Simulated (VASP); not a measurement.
A run of VASP 6.6.1:

INCAR

```
PREC = Accurate
ENCUT = 520
EDIFF = 1E-7
ISMEAR = 0
SIGMA = 0.03
LREAL = F
LASPH = T
NELM = 120
ALGO = Normal
ISIF = 2
LWAVE = F
LCHARG = F
LDIPOL = T
IDIPOL = 3
DIPOL = 0.5 0.5 0.500
GGA = PE
IBRION = 2
NSW = 90
EDIFFG = -0.01
KPAR = 8
```

The input KPOINTS:

```
regular mesh
0
Gamma
  8 5 1
```

The input POSCAR:

```
CaO
1.0
    3.4209260200      0.0000000000      0.0000000000
    0.0000000000      4.8379200000      0.0000000000
    0.0000000000      0.0000000000     31.1046787000
Ca O
11 11
Direct
    0.0000000000      0.0000000000      0.2250465300
    0.5000000000      0.5000000000      0.2800375500
    0.0000000000      0.0000000000      0.3350285700
    0.5000000000      0.5000000000      0.3900195900
    0.0000000000      0.0000000000      0.4450073500
    0.5000000000      0.5000000000      0.4999983700
    0.0000000000      0.0000000000      0.5549893900
    0.5000000000      0.5000000000      0.6099804100
    0.0000000000      0.0000000000      0.6649714300
    0.5000000000      0.5000000000      0.7199624500
    0.0000000000      0.0000000000      0.7749534700
    0.0000000000      0.5000000000      0.2250465300
    0.5000000000      0.0000000000      0.2800375500
    0.0000000000      0.5000000000      0.3350285700
    0.5000000000      0.0000000000      0.3900195900
    0.0000000000      0.5000000000      0.4450073500
    0.5000000000      0.0000000000      0.4999983700
    0.0000000000      0.5000000000      0.5549893900
    0.5000000000      0.0000000000      0.6099804100
    0.0000000000      0.5000000000      0.6649714300
    0.5000000000      0.0000000000      0.7199624500
    0.0000000000      0.5000000000      0.7749534700
```

Potentials or basis: VASP PAW PBE potentials, release 64 (Ca_sv, O).

Launch:

```console
$ cat potpaw_PBE.64/Ca_sv/POTCAR potpaw_PBE.64/O/POTCAR > POTCAR
$ mpirun -np 8 vasp_std > vasp.out
```

Hardware: 8 MPI ranks on AMD EPYC 9R45 (Zen 5) (shared host).

Problem. How long does it take, and how much memory?

Solution. Wall time 20 min on 8 MPI ranks on AMD EPYC 9R45 (Zen 5), with other jobs on the host, peak memory 0.96 GiB a rank. Counts: scf iterations 169, k points 15, ion steps 12.
